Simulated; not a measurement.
# GaF (P4/mmm) in the unnamed code: convergence with ecutfock ratio

Aim: find how far ecutfock ratio must go before the results for GaF settle, at HSE06. This setting moves, with any that are tied to it; all else stays.

Program: the unnamed code. These are calculated values, not measurements. Logs are shortened: lines on timing, memory, paths and dates and some standing lists are left out, and cuts for length are marked.

## 1. Starting point

It takes space group P4/mmm (No. 123, tetragonal). The conventional cell has a = 2.888 Å, b = 2.888 Å, c = 3.916 Å, α = 90.00°, β = 90.00°, γ = 90.00°. Around Ga (site symmetry 4/mmm) lie 8 F at 2.83 Å and 4 Ga at 2.89 Å. F (site symmetry 4/mmm) has 8 Ga at 2.83 Å and 4 F at 2.89 Å as nearest neighbours.

The cell was built by a generator and needn't be a form met in nature.

## 2. With ecutfock ratio 1

Input file input.yaml:

```yaml
crystal:
  lattice:
    - [2.8876551, 0.0, 0.0]
    - [0.0, 2.8876551, 0.0]
    - [0.0, 0.0, 3.9161309]
  atoms:
    - { symbol: Ga, position: [0.0, 0.0, 0.0] }
    - { symbol: F, position: [0.5, 0.5, 0.5] }
hamiltonian:
  xc: hse06
  pseudopotentials: { kind: nc, source: spms }
kpoints:
  mp_grid: { grid: [5, 5, 4] }
scf:
  occupations: { method: gaussian, width: 0.05 }
  exx: { ecutfock_ratio: 1 }
output:
  forces: true
  stress: true
  eigenvalues: true
```

Potentials or basis: SPMS NC.

Run with:

```bash
$ dft run input.yaml --threads 2 --pin off --max-ram 5632MiB --backend cpu --events-out ev --progress --plain --runs-dir out
```

Standard output:

```text
Warning: output.stress: scf.convergence.dr2_threshold = 1e-7 eV (the SCF's general default) is looser than the 2e-10 eV advised for a printed stress (1e-10 eV for each atom of the cell: 2). What an SCF threshold leaves in a stress goes as its square root, and in the free energy as the threshold itself, and one threshold admits the most on a small cell: of the crystals measured, under no hybrid functional and no lock of the moments, on runs that ended without the residual-converged pass, on stresses that held no estimate of that error, the worst erred by over 100 MPa in a component at 1e-7 eV an atom and by under 5 at 1e-10. Set scf.convergence.dr2_threshold to 2e-10 eV or tighter. The threshold is an SCF's pass mark: one that does not reach it within its budget of iterations ends unconverged, or closes short of it on a stop that the run arms, and scf.convergence.dr2_threshold's page says what that costs each kind of run
Warning: output.stress: scf.exx.energy_threshold = 1e-6 eV is looser than the 2e-8 eV advised for a stress under a hybrid functional (1e-8 eV for each atom of the cell: 2). Every SCF of the exchange loop can meet its threshold on dr2 while the loop round them stops early: no threshold on dr2 bounds what that leaves in the stress. Set scf.exx.energy_threshold to 2e-8 eV or tighter. The threshold is the loop's pass mark: a loop that does not reach it within its budget of cycles ends unconverged, and scf.exx.energy_threshold's page has the law
settings of this run that can trade accuracy for cost: scf.exx.ecutfock_ratio: 1 (norm-conserving) | under the files' recommended ratio and basis.ecutrho_ratio (paw). Do not mix this run's numbers with those of runs without the same settings; the input reference describes each key
Warning: RAYON_NUM_THREADS=2 ignored (pool sized by the plan → 2); use --threads N
Engine: dft, aarch64-unknown-linux-gnu
Pseudopotentials: kind: nc
Pseudopotential: Ga, nc, valence charge 13, recommended cutoff 925.187132363592 eV (normal), Ga.nc.paw
Pseudopotential: F, nc, valence charge 7, recommended cutoff 1006.821291101556 eV (normal), F.nc.paw
Functional definition: HSE06
  parameter a = 0.25
  parameter omega = 0.11/bohr
  exchange = pbe_x - a*pbe_x_sr(omega) + a*exact_x_sr(omega)
  correlation = pbe_c
Crystal: 2 atoms, lattice volume = 32.655 Å³
Basis set: ecut = 1006.821291101556 eV, 2413 PW (Γ), exchange–correlation on 60×60×90 points (8 copies of the dense FFT grid, shifted against one another)
Bands: 14, of which v1, the nominal top of the filled ones, is band 10 counted from 1 (9 counted from 0)
Symmetry: 16 space group operations
Space group: P4/mmm (ITA 123), of the structure as read, at distance tolerance 3.2e-5 Å
k-points: 18 of 100
Non-local potential: Ga, projectors of the file, l = 0: 2, l = 1: 2, l = 2: 2
Non-local potential: F, projectors of the file, l = 0: 2, l = 1: 2, l = 2: 1
Initial density: superposition of atomic densities (chi_scale 0.1, normalization cell), built separately for each of the 2 bonded fragments (scf.initial_density.interfragment_charge_transfer: auto; true builds it for the cell as a whole; a typed value also counts as a typed key of the start: scf.initial_density.chi_scale says what that changes, if anything)
Initial wavefunctions: pseudopotential atomic-orbital guess
Functional: x = pbe(κ = 0.804, μ = 0.2195149727645171), c = pbe(β = 0.06672455060314922), warm-up for x = pbe(κ = 0.804, μ = 0.2195149727645171) + 0.25 (exact − pbe) at short range (hse, ω = 0.20786987370883472 Å⁻¹), c = pbe(β = 0.06672455060314922); HSE06 as pw.x's `hse` composes it (authors' and Libxc's form: `xc: wpbeh`)
SCF iter   1: F=—  HF=-2680.644407 eV  |F-HF|=—  |Δ(HF+E_count)|=         —  Δρ=1.02e-1  dr2=4.07e0  ethr=1.00e-1  ⟨swp⟩=5.9  Hψ=745  notcnv=0
preconditioner: auto → none  [insulator: Δε(μ)=1.608 eV  Ē_g=18.143 eV  σ=0.050 eV  W_gap=1.00  n_scr=6 (ndim 8)  ℏωp=29.1 eV  f_vac=0.000  D(μ)=0.00/eV (n_scr^D=0)]
SCF iter   2: F=—  HF=-2679.838244 eV  |F-HF|=—  |Δ(HF+E_count)|=   8.06e-1  Δρ=1.07e-1  dr2=2.36e0  ethr=2.04e-2  ⟨swp⟩=3.3  Hψ=657  notcnv=0  defer=1
iter 3 solved again at ethr=6.53e-4 eV; its pass at ethr=1.18e-2 eV (dr2=1.31e-1 eV) is discarded
SCF iter   3: F=—  HF=-2679.388041 eV  |F-HF|=—  |Δ(HF+E_count)|=   4.50e-1  Δρ=1.60e-2  dr2=1.31e-1  ethr=6.53e-4  ⟨swp⟩=2.4  Hψ=1098  notcnv=0  defer=1
SCF iter   4: F=—  HF=-2679.397007 eV  |F-HF|=—  |Δ(HF+E_count)|=   8.97e-3  Δρ=2.23e-2  dr2=1.92e-1  ethr=6.53e-4  ⟨swp⟩=3.6  Hψ=662  notcnv=0  defer=1
[... 21 lines left out ...]
preconditioner: auto → none  [insulator: Δε(μ)=2.019 eV  Ē_g=19.429 eV  σ=0.050 eV  W_gap=1.00  n_scr=6 (ndim 8)  ℏωp=29.1 eV  f_vac=0.010  D(μ)=0.00/eV (n_scr^D=0)]
SCF iter   2: F=—  HF=-2595.254562 eV  |F-HF|=—  |Δ(HF+E_count)|=   1.68e-5  Δρ=8.60e-5  dr2=7.02e-7  ethr=1.64e-7  ⟨swp⟩=3.0  Hψ=522  notcnv=0
SCF iter   3: F=—  HF=-2595.254563 eV  |F-HF|=—  |Δ(HF+E_count)|=   1.61e-6  Δρ=3.64e-5  dr2=3.79e-7  ethr=2.28e-9  ⟨swp⟩=3.4  Hψ=620  notcnv=0  defer=2
SCF iter   4: F=-2595.254563 eV  HF=-2595.254563 eV  |F-HF|=3.85e-9  |Δ(HF+E_count)|=   1.43e-7  Δρ=4.40e-6  dr2=8.58e-9  ethr=1.79e-9  ⟨swp⟩=3.0  Hψ=468  notcnv=0
SCF 3 converged in 4 iterations: F = -2595.254563 eV  dr2 = 8.58e-9
  Residual-converged pass: ⟨swp⟩=3.9  Hψ=651  notcnv=0  max |occ|·‖R‖ = 2.4e-6 eV (tolerance 2.4e-6 eV)  dr2=8.80e-9  max |Δocc| = 9.3e-185
hybrid outer 2: dexx = +3.081e-6 eV, tail = 6.31e-8 eV, Δε = 2.26e-3 eV (about 4.97e-5 eV left of the loop's levels)
hybrid SCF converged: 2 outer / 10 inner (+7 warm-up), last move |dexx| = 3.08e-6 eV, tail = 6.31e-8 eV
Stability not checked: this state was not tested for a lower state beside it, because the functional holds exact exchange (a hybrid, or Hartree-Fock), whose exchange loop this test does not read (fock_operator; see scf.lower_state_search)
Free energy (F): -2595.254564 eV
Frozen-core exchange: scaled_semilocal
Harris-Foulkes:  -2595.254564 eV  (|F-HF|=3.85e-9)
Internal energy: -2595.254564 eV  (E = F + TS)
E sigma→0 (E₀):  -2595.254564 eV
Fermi energy:    5.718578 eV
--- Per-component energies (eV) ---
  E_band       = -117.936409
  E_kinetic    = 1956.568429
  E_local      = -1898.206585  (includes V_loc(G=0)·N_el)
  E_nonlocal   = -1042.075725
  E_hartree    = 699.885081
  E_xc         = -531.949917
  E_vxc        = -403.617330  (∫ρ·V_xc dr)
  E_exx        = -65.185465  (= α·E_x^exact, valence–valence)
  E_ewald      = -1714.290386
  E_smearing   = -0.000000  (= −TS)
  E_closure    = 0.000003  (closes the sum)
  Σ components = -2595.254564   (vs F -2595.254564, Δ=0.00e0)
--- Forces (eV/Å), atoms counted from 1 ---
  atom   1  Ga    -0.00000000     0.00000000     0.00000000
  atom   2  F      0.00000000    -0.00000000    -0.00000000
  max |Σ_I F_I| component: 3.91e-29 eV/Å
--- Stress (GPa, compression-positive) ---
       -0.764893      -0.000000       0.000000
       -0.000000      -0.764893      -0.000000
        0.000000      -0.000000     -16.147930
  P = ⅓ Tr σ = -5.8926 GPa (-58.926 kbar)
--- Band table (eV; the first three rows and the last of 18) ---
  k-point 0: bands = ["-18.3851", "-9.7850", "-9.5546", "-9.3906", "-9.3650", "-9.3650", "-1.8521", "0.9924", "2.6139", "2.6139", "11.8910", "15.7588", "16.5736", "16.5736"]
  k-point 1: bands = ["-18.3620", "-9.7843", "-9.5480", "-9.3905", "-9.3689", "-9.3689", "-2.6106", "2.3566", "2.6557", "2.6557", "9.6907", "16.3982", "16.3982", "18.4719"]
  k-point 2: bands = ["-18.3386", "-9.7836", "-9.5414", "-9.3904", "-9.3727", "-9.3727", "-3.1199", "2.6981", "2.6981", "3.8673", "7.7705", "16.2258", "16.2258", "20.1146"]
  k-point 17: bands = ["-17.9597", "-9.6392", "-9.4826", "-9.4775", "-9.3436", "-9.3377", "1.3543", "1.3673", "1.5068", "4.4021", "8.0815", "9.7735", "11.5420", "16.8650"]
settings of this run that can trade accuracy for cost: scf.exx.ecutfock_ratio: 1 (norm-conserving) | under the files' recommended ratio and basis.ecutrho_ratio (paw). Do not mix this run's numbers with those of runs without the same settings; the input reference describes each key
```

Wall time 14 s (2 threads of Arm Neoverse V2, shared host); peak memory 1.2 GiB.

Results:

```yaml
Free_energy: -2595.2546 eV
Pressure: -5.9 GPa
Band_gap_on_the_k_mesh: 2.02 eV, indirect (least direct gap 3.53 eV)
```

## 3. With ecutfock ratio 2

Edit input.yaml of step 2 so:

```diff
@@ -15,3 +15,3 @@
   occupations: { method: gaussian, width: 0.05 }
-  exx: { ecutfock_ratio: 1 }
+  exx: { ecutfock_ratio: 2 }
 output:
```

Potentials or basis: SPMS NC.

Run with:

```bash
$ dft run input.yaml --threads 2 --pin off --max-ram 5632MiB --backend cpu --events-out ev --progress --plain --runs-dir out
```

Wall time 20 s (2 threads of Arm Neoverse V2, shared host); peak memory 1.2 GiB.

Results:

```
Free energy            : -2595.2538 eV
Pressure               : -5.8 GPa
Band gap on the k mesh : 2.02 eV, indirect (least direct gap 3.53 eV)
```

## 4. With ecutfock ratio 3

Edit input.yaml of step 3 so:

```diff
@@ -15,3 +15,3 @@
   occupations: { method: gaussian, width: 0.05 }
-  exx: { ecutfock_ratio: 2 }
+  exx: { ecutfock_ratio: 3 }
 output:
```

Run with:

```bash
$ dft run input.yaml --threads 2 --pin off --max-ram 5632MiB --backend cpu --events-out ev --progress --plain --runs-dir out
```

Run time: 24 s. Hardware: 2 threads of Arm Neoverse V2, shared host; peak memory 1.3 GiB.

It converged, with:

| Item | Value |
| --- | --- |
| Free energy | -2595.2538 eV |
| Pressure | -5.8 GPa |
| Band gap on the k mesh | 2.02 eV, indirect (least direct gap 3.53 eV) |

## 5. With ecutfock ratio 4

Edit input.yaml of step 4 so:

```diff
@@ -15,3 +15,3 @@
   occupations: { method: gaussian, width: 0.05 }
-  exx: { ecutfock_ratio: 3 }
+  exx: { ecutfock_ratio: 4 }
 output:
```

Run with:

```bash
$ dft run input.yaml --threads 2 --pin off --max-ram 5632MiB --backend cpu --events-out ev --progress --plain --runs-dir out
```

Run time: 24 s. Hardware: 2 threads of Arm Neoverse V2, shared host; peak memory 1.4 GiB.

The run converged. Its results:

```yaml
Free_energy: -2595.2538 eV
Pressure: -5.8 GPa
Band_gap_on_the_k_mesh: 2.02 eV, indirect (least direct gap 3.53 eV)
```

## 6. Result

```
ecutfock ratio  energy less the tightest run, at zero smearing (meV/atom)  pressure (GPa)  SCF cycles  CPU time (s)  peak memory (GiB)
             1                                                      -0.38           -5.89          17            26                1.2
             2                                                       0.00           -5.82          17            40                1.2
             3                                                       0.00           -5.82          17            48                1.3
             4                                                       0.00           -5.82          17            47                1.4
```

Against the tightest run, the energy stays within 1 meV/atom from 1 on; the pressure stays within 0.1 GPa from 1 on. The tightest run that finished is the yardstick and may itself not be fully converged.

Caveats: all runs use coarse meshes; odd divisions of the mesh miss points on the zone boundary, where band edges often lie, so the gap on the mesh can be too wide; the potentials were made for another functional, which shifts forces and pressure; the thresholds are loose for stress.
